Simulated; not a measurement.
# ZrN in the CsCl-type structure

Computed with an electronic-structure code (plane waves, PAW, 420 eV cutoff): PBE, scalar-relativistic, no spin polarisation, Γ-centred 5×5×9 mesh, 0.05 eV Gaussian smearing; PAW files: the program's generated set soft_2.

```cif
data_structure
_symmetry_space_group_name_H-M 'P 1'
_symmetry_Int_Tables_number 1
_cell_length_a 5.6790
_cell_length_b 5.6790
_cell_length_c 2.8395
_cell_angle_alpha 90.000
_cell_angle_beta 90.000
_cell_angle_gamma 90.000
_cell_volume 91.58
loop_
_atom_site_label
_atom_site_type_symbol
_atom_site_fract_x
_atom_site_fract_y
_atom_site_fract_z
_atom_site_occupancy
Zr1 Zr 0.00000 0.00000 0.00000 1
N1 N 0.25000 0.25000 0.50000 1
Zr2 Zr 0.00000 0.50000 0.00000 1
N2 N 0.25000 0.75000 0.50000 1
Zr3 Zr 0.50000 0.00000 0.00000 1
N3 N 0.75000 0.25000 0.50000 1
Zr4 Zr 0.50000 0.50000 0.00000 1
N4 N 0.75000 0.75000 0.50000 1
```

This is a trial structure; measured cells of the compound in the Crystallography Open Database are in space group Fm-3m (rock salt).

The cell above (space group Pm-3m at a tolerance of 0.05 Å) comes from a relaxation within its symmetry on a finer mesh. All atoms were then moved at random (spread 0.10 Å) and the cell was relaxed without symmetry.

A non-hydrostatic stress of up to 0.6 GPa remains in this cell.

Task: Does the structure survive?

Result: It doesn't stay. The energy falls by 858.3 meV/atom and the symmetry goes from Pm-3m to P6_3/mmc (No. 194, tolerance 0.05 Å), with a volume change of 5.9 %. It stays metallic.

The relaxed cell:

```cif
data_structure
_symmetry_space_group_name_H-M 'P 1'
_symmetry_Int_Tables_number 1
_cell_length_a 5.5250
_cell_length_b 5.4997
_cell_length_c 3.1908
_cell_angle_alpha 90.000
_cell_angle_beta 89.999
_cell_angle_gamma 90.000
_cell_volume 96.95
loop_
_atom_site_label
_atom_site_type_symbol
_atom_site_fract_x
_atom_site_fract_y
_atom_site_fract_z
_atom_site_occupancy
Zr1 Zr 0.91853 0.00286 0.26710 1
N1 N 0.25184 0.25287 0.26712 1
Zr2 Zr 0.08516 0.50288 0.76708 1
N2 N 0.25183 0.75288 0.26714 1
Zr3 Zr 0.41850 0.00289 0.76707 1
N3 N 0.75185 0.25288 0.76706 1
Zr4 Zr 0.58518 0.50288 0.26705 1
N4 N 0.75184 0.75287 0.76700 1
```

Conventional cell at that tolerance: a = 3.19 Å, b = 3.19 Å, c = 5.50 Å, α = 90.00°, β = 90.00°, γ = 120.00°.

step (a selection, trial steps included), E − E(end) (meV/atom) and a bar:
```
        1      973.3 ##############################
        2      921.2 ############################
        3      846.1 ##########################
        4      797.2 #########################
        5      670.5 #####################
        6      516.7 ################
        7      431.5 #############
        9       80.6 ##
       10        7.7 
       11        6.8 
       12        6.9 
       13        0.2 
       14        0.0 
       15        0.0
```

The k-mesh is coarse, so small energy differences aren't converged.

Wall time of the runs with 8 atoms in the input, where recorded: PBE single point, 3.4 s; PBE cell relaxation, 7.2 min. They ran on 2 threads of Arm Neoverse V1. Launch command: `dft run input.yaml --threads 2 --pin off --max-ram 2662MiB --backend cpu --events-out ev --progress --plain --runs-dir out`. The times give a sense of scale, and aren't a controlled comparison. The hosts were shared, so the times are rough. The program was a development build.
